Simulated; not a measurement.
The elements of this relaxed trial crystal are hidden behind letters.

```
lattice vectors (Å)
   4.4056    0.0000    0.0000
   0.0000    4.4056    0.0000
   0.0000    0.0000   18.6257
fractional positions
X 0.0000 0.0000 0.1669
X 0.5000 0.5000 0.3338
X 0.5000 0.5000 0.6662
X 0.0000 0.0000 0.8331
X 0.5000 0.5000 0.0000
Z 0.0000 0.0000 0.5000
Q 0.5000 0.0000 0.9166
Q 0.0000 0.5000 0.0834
Q 0.5000 0.0000 0.2503
Q 0.0000 0.5000 0.4169
Q 0.5000 0.0000 0.5831
Q 0.0000 0.5000 0.7497
```

Method: DFT PBE, scalar-relativistic, plane waves, PAW. Cutoff 420 eV, Γ-centred 6×6×2 mesh (12-atom cell), Gaussian smearing of 0.02 eV, no spin polarisation.

- Space group: P-4m2 (No. 115)
- Conventional cell: a = 4.406 Å, c = 18.626 Å
- Volume per atom: 30.13 Å³
- Density: 4.30 g/cm³
- Energy over the elements: −0.168 eV/atom
- Gap on the 6×6×2 mesh of the 12-atom cell: 0.86 eV

Energies are uncorrected and count from the elements' standard states at the same level.

Q: X is a p-block element of period 3, Z is a p-block element of period 4 and Q is a p-block element of period 5. Which elements are they?

A: X = Al, Z = Ga, Q = Sb, so the formula is Al5GaSb6. Density times volume gives a mean mass of 4.30 × 30.13/1.6605 = 78.0 u per atom, and this set has 77.9 u. Al on a site of symmetry 2mm has 4 Sb at 2.70 Å; Ga has 4 Sb at 2.69 Å; Sb on its first site is surrounded by 4 Al at 2.70 Å; 4 more sites not described. Other sets within the hints have nearly the same mass, so mass alone doesn't settle it; this one was computed.

Spin–orbit coupling, which can matter for Sb, is left out. Kohn–Sham gaps at this level usually fall short of measured ones. The missing spin–orbit coupling can work the other way here. A structure relaxed within its symmetry needn't be a true minimum.

Wall time of the runs with 12 atoms in the input, where recorded: PBE single point, 7.8 s; PBE cell relaxation (2 runs), 86 s to 3.4 min each. They ran on one thread of Intel Xeon Platinum 8488C (Sapphire Rapids). Launch command: `dft run input.yaml --threads 1 --pin off --max-ram 2560MiB --backend cpu --events-out ev --progress --plain --runs-dir out`. This isn't a like-for-like benchmark. The hosts were shared, and the program was a development build.
